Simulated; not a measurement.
Cd started on a Te site in zincblende CdTe, 64 atoms, charge 0

All numbers come from an electronic-structure code (PAW, plane waves, no spin–orbit coupling) at the single k point (¼, ¼, ¼) without its symmetry partners. The atoms were relaxed with PBEsol in a fixed cell; other functionals are single points on those atoms unless said otherwise. The valence top and gap of the host come from its small cell on a dense mesh, with the band extrema sought between the mesh points, lined up by the mean potential, PBEsol gap 0.65 eV, HSE06 gap 1.62 eV.

Cell: a = 12.979 Å, b = 12.979 Å, c = 12.979 Å, α = 90.00°, β = 90.00°, γ = 90.00°.

Nearest atoms after relaxation, from the placed atom (for vacancies from the middle of the vacant sites): Cd at 2.70 Å, Cd at 2.87 Å, Cd at 2.88 Å, Cd at 3.01 Å.

Chemical potentials μ are those of reference phases of the elements at zero temperature by the same functional (the usual solids, diamond for C, grey Sn, and the molecules H2, N2, O2, F2, Cl2, Br2 and S8).

| functional | E(defect) − E(host) − Σ nμ + q·E_VBM (eV) | monopole (eV) | alignment (eV) | formation energy at E_F = VBM (eV) | moment (μB) | wall time, shared host |
| --- | --- | --- | --- | --- | --- | --- |
| PBEsol | 2.87 | 0.00 | 0.00 | 2.87 | 0 (no spin) | 20 s on NVIDIA GB200 (relaxation) |
| HSE06 | 3.37 | 0.00 | 0.00 | 3.37 | 0 (no spin) | 75 s on NVIDIA GB200 |

HSE06 one-electron levels near the gap (the ten most localised at most), from the host's valence top:

```
level (eV)  spin  filling  atoms sharing it  element of the atom with most weight
     -0.22  both     2.00              42.2                                spread
     -0.21  both     2.00              40.9                                spread
      0.56  both     2.00              11.8                                    Cd
      1.83  both     0.00               9.2                                    Cd
```

All elements are taken at their own reference at once; growth conditions shift these energies, within the limits that competing phases set.

One k point and a cell of this size can leave errors of several tenths of an eV in such numbers.
